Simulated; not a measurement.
The calculation used DFT PBE, scalar-relativistic, plane waves, PAW. Settings: cutoff 420 eV, Γ-centred meshes spaced at most about 0.3 Å⁻¹, and about 0.25 Å⁻¹ or finer for metals (2π included), Gaussian smearing. No spin polarisation.

Temperature and zero-point effects are left out.

Two relaxed structures of NaHf₃NbBi₃:

A.

```
CELL_PARAMETERS angstrom
3.38265 1.95297 4.81392
-3.38265 1.95297 4.81392
0.00000 -3.90595 4.81392
ATOMIC_POSITIONS crystal
Na 0.00000 0.00000 0.00000
Hf 0.50000 0.50000 0.00000
Hf 0.00000 0.50000 0.50000
Hf 0.50000 0.00000 0.50000
Nb 0.50000 0.50000 0.50000
Bi 0.00000 0.00000 0.50000
Bi 0.50000 0.00000 0.00000
Bi 0.00000 0.50000 0.00000
```

B.

```
CELL_PARAMETERS angstrom
3.23849 1.86974 5.30496
-3.23849 1.86974 5.30496
0.00000 -3.73949 5.30496
ATOMIC_POSITIONS crystal
Na 0.50000 0.50000 0.50000
Hf 0.50000 0.50000 0.00000
Hf 0.00000 0.50000 0.50000
Hf 0.50000 0.00000 0.50000
Nb 0.00000 0.00000 0.00000
Bi 0.00000 0.00000 0.50000
Bi 0.50000 0.00000 0.00000
Bi 0.00000 0.50000 0.00000
```

Problem. Which placement of the atoms is lower in energy, and by how much?

Solution. A is lower, by 192 meV/atom. The two share one framework of sites and differ in which element sits where. A has space group R-3m (No. 166), 23.9 Å³/atom and no gap on its mesh; B has space group R-3m (No. 166), 24.1 Å³/atom and no gap. Counting all near atoms (those within 1.25 times the shortest distance at each site), A and B both have Na 12, Hf 12, Nb 12, Bi 12. Even the lower one lies +0.17 eV/atom against the reference forms of the elements (uncorrected), so neither is stable at this level. Both come from invented guesses.

Spin–orbit coupling, which can matter for Bi and Hf, is left out.
